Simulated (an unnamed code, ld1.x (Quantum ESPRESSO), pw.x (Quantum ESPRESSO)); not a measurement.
# Ti (Z = 22): does the TM potential hold in the solid?

```
Element                 : titanium
Generator               : ld1.x (Quantum ESPRESSO) 7.5
Type                    : norm-conserving Troullier–Martins (Kleinman–Bylander form)
Functional              : PBE
Relativity              : scalar-relativistic
Frozen core             : [Ar]
Valence charge          : 4
Reference configuration : 3d3 4s1 4p0
Partial waves           : 4p (bound, empty): rc 3.40 bohr; 3d (bound): rc 1.55 bohr; 4s (bound): rc 3.20 bohr
Local potential         : the s channel
Core correction         : none
```

Crystal test: fcc Ti in pw.x 7.5, no spin, 14³ k-points, Fermi–Dirac smearing 0.01 Ry, cutoffs 110/440 Ry. The reference is all-electron LAPW (unnamed code) with the same functional, mesh and smearing; V0 and B0 come from Birch–Murnaghan fits to the pressures at five volumes. Errors are pseudo minus all-electron; Δ is the rms difference of the E(V) curves that follow from these fits, minima aligned, over ±6 % about the mean V0. Mesh and smearing are coarse, so the numbers serve the comparison and aren't converged zero-temperature values; the lattice is a test structure that the element need not adopt.

```
V (Å³/atom)  P all-electron (GPa)  P pseudo (GPa)
     16.608                  5.83           13.01
     17.045                  2.70            9.57
     17.482                 -0.10            6.53
     17.919                 -2.60            3.83
     18.356                 -4.83            1.47
```

All-electron: a0 = 4.119 Å (V0 = 17.47 Å³/atom), B0 = 106.1 GPa.

Pseudopotential: mean pressure error (GPa): +6.68. The pressure does not cross zero within the volumes sampled, so no fit is given. The largest radius (3.40 bohr) exceeds half the bond length (2.75 bohr), so the spheres overlap, which is one possible source of error among others. This is a poor potential for the solid.

At the middle volume, how do free energy and pressure move when the wave cutoff is lowered (ecutrho kept at four times it)?

| cutoff (Ry) | shift of F (meV/atom) | shift of P (GPa) |
| --- | --- | --- |
| 50 | +2498.2 | -75.31 |
| 66 | +356.0 | -19.49 |
| 88 | +6.1 | -0.80 |

The run at the middle volume (104 k-points, 16 iterations) took about 49 s on one core of a shared host (Neoverse-V1, 32 threads, 247 GiB, load 13).
